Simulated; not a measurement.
**Competing defect configurations in rocksalt SrO, charge −1**

Calculated with an electronic-structure code (density functional theory, PAW, plane waves); no spin–orbit coupling unless a column names it. Supercell O32Sr32H, charge −1, a = 10.245 Å, b = 10.245 Å, c = 10.245 Å, α = 90.00°, β = 90.00°, γ = 90.00°, the single k point (¼, ¼, ¼) without its symmetry partners. All starts hold the same atoms, so total energies compare directly. Each was relaxed with PBEsol in a fixed cell; other functionals are single points on PBEsol atoms.

Starts (places in fractions of the cell):
- start 1: H started midway between two neighbours at (0.375, 0.500, 0.500)
- start 2: H started in the widest void at (0.375, 0.375, 0.375)

Which start is likely to end lowest, and by about how much?

All starts ended in one structure, by their energies and neighbours.

```
  start  PBEsol energy above the lowest (eV)  HSE06 energy above the lowest (eV)  moment (μB; PBEsol, HSE06)        nearest atoms at the end (Å)
start 1                                 0.00                                0.00                 0 (no spin)  Sr 2.17, Sr 2.17, Sr 2.17, Sr 2.17
start 2                                 0.00                                0.00                 0 (no spin)  Sr 2.17, Sr 2.17, Sr 2.17, Sr 2.17
```

In start 1 an atom moved over 1.2 Å, so the end is another structure than the start's name says.

Nearest atoms count from the first placed atom, else from the first vacant site. Each end is a point of small forces, not tested as a minimum, and a lower structure may exist that no start reached.

Wall time of the runs with 65 atoms in the input: PBEsol relaxation (2 runs), 5.3 s to 3.9 min each on 7 to 8 threads, plus one NVIDIA GB200 GPU for one of the runs; HSE06 single point (2 runs), 15 s to 7.7 min each on 7 to 8 threads, plus one NVIDIA GB200 GPU for one of the runs. They ran on 7 to 8 threads of Arm Neoverse V2, plus one NVIDIA GB200 GPU for 2 of the runs. This isn't a like-for-like benchmark. The hosts were shared with other jobs. The program was a development build.
